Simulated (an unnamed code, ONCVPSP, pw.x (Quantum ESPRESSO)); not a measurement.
## Equation-of-state test of one ONCV potential (Mg (Z = 12))

magnesium, optimised norm-conserving Vanderbilt (ONCV), made with ONCVPSP 4.0.1.1 (patched build) (PBE, scalar-relativistic). Core [Ne], reference 3s2. Waves: 3s: rc 2.60 bohr, ncon 5, nbas 8, qcut 3.1 1/bohr, 1 projector; p scattering state at 0.37 Ha: rc 2.60 bohr, ncon 4, nbas 7, qcut 3.1 1/bohr, 2 projectors, debl 0.3 Ha; d scattering state at 0.17 Ha: rc 2.60 bohr, ncon 3, nbas 7, qcut 3.5 1/bohr, local. Local part: the d channel. Core correction: polynomial model core, fcfact 0.66.

In the p channel the program set the typed energies aside and used 0.050, 0.350 Ha.

Atomic tests: cutoffs needed: 3.6 Ha and 5.8 Ha (the cutoffs (Ha) at which the residual kinetic energy of the hardest occupied pseudo-wave falls to 1 and 0.1 mHa per electron); ghost test: no bound ghost flagged; no localised positive-energy state flagged; largest excitation error: +4.4 meV (all-electron minus pseudo) for 3s1, out of 4 test configurations.

Crystal test: bcc Mg in pw.x 7.5, no spin, 13³ k-points, Fermi–Dirac smearing 0.01 Ry, cutoffs 50/200 Ry. The lattice is a test structure that the element need not adopt, and mesh and smearing are coarse.

pw.x input:

```
&control
  calculation='scf', prefix='x', pseudo_dir='./', outdir='./tmp', tstress=.true., disk_io='none'
/
&system
  ibrav=0, nat=1, ntyp=1, ecutwfc=50, ecutrho=200, nbnd=8,
  occupations='smearing', smearing='fd', degauss=0.01
/
&electrons
  conv_thr=1e-09, mixing_beta=0.4, electron_maxstep=70
/
ATOMIC_SPECIES
Mg 1.0 Mg.UPF
CELL_PARAMETERS angstrom
  -1.78814222 1.78814222 1.78814222
  1.78814222 -1.78814222 1.78814222
  1.78814222 1.78814222 -1.78814222
ATOMIC_POSITIONS crystal
Mg 0.0000 0.0000 0.0000
K_POINTS automatic
13 13 13 0 0 0
```

```bash
pw.x < Mg.scf.in > Mg.scf.out
```

**Question.** How does the run end?

**Answer.** It converges; the pressure is 0.14 GPa against 0.19 GPa from all-electron LAPW. The free energy does not fall steadily as the cutoff rises, most likely since the density grid, which shrinks with it, is too coarse for the model core; the lower cutoffs are not converged. The log shows:

```
     using ibrav=0 with symmetry is DISCOURAGED, use correct ibrav instead
     lattice parameter (alat)  =       5.8528  a.u.
     unit-cell volume          =     154.3344 (a.u.)^3
     number of electrons       =         2.00
     number of Kohn-Sham states=            8
     kinetic-energy cutoff     =      50.0000  Ry
     charge density cutoff     =     200.0000  Ry
     scf convergence threshold =      1.0E-09
     Exchange-correlation= PBE
     number of k points=    84  Fermi-Dirac smearing, width (Ry)=  0.0100
     iteration #  1     ecut=    50.00 Ry     beta= 0.40
     total energy              =      -3.34498140 Ry
     estimated scf accuracy    <       0.00395013 Ry
     iteration #  2     ecut=    50.00 Ry     beta= 0.40
     total energy              =      -3.34462302 Ry
     estimated scf accuracy    <       0.00137012 Ry
     iteration #  3     ecut=    50.00 Ry     beta= 0.40
     total energy              =      -3.34464201 Ry
     estimated scf accuracy    <       0.00000014 Ry
     iteration #  4     ecut=    50.00 Ry     beta= 0.40
     total energy              =      -3.34464214 Ry
     estimated scf accuracy    <       0.00000006 Ry
     iteration #  5     ecut=    50.00 Ry     beta= 0.40
     total energy              =      -3.34464214 Ry
     estimated scf accuracy    <          2.8E-09 Ry
     iteration #  6     ecut=    50.00 Ry     beta= 0.40
     the Fermi energy is     3.6837 ev
!    total energy              =      -3.34464214 Ry
     estimated scf accuracy    <          6.5E-11 Ry
     smearing contrib. (-TS)   =      -0.00215480 Ry
     The total energy is F=E-TS. E is the sum of the following terms:
     one-electron contribution =       1.29964430 Ry
     hartree contribution      =       0.00390630 Ry
     xc contribution           =      -2.49207120 Ry
     ewald contribution        =      -2.15396673 Ry
     convergence has been achieved in   6 iterations
          total   stress  (Ry/bohr**3)                   (kbar)     P=        1.44
     Message from routine punch:
     Nothing written, as per user request (disk_io='none')
```

One of the runs behind this, made with ONCVPSP, took 3.8 s of wall time on one thread of Arm Neoverse N1. Launch command: `oncvpsp.x < Mg.dat > Mg.out`. The machine was shared with other jobs, which can slow a run.
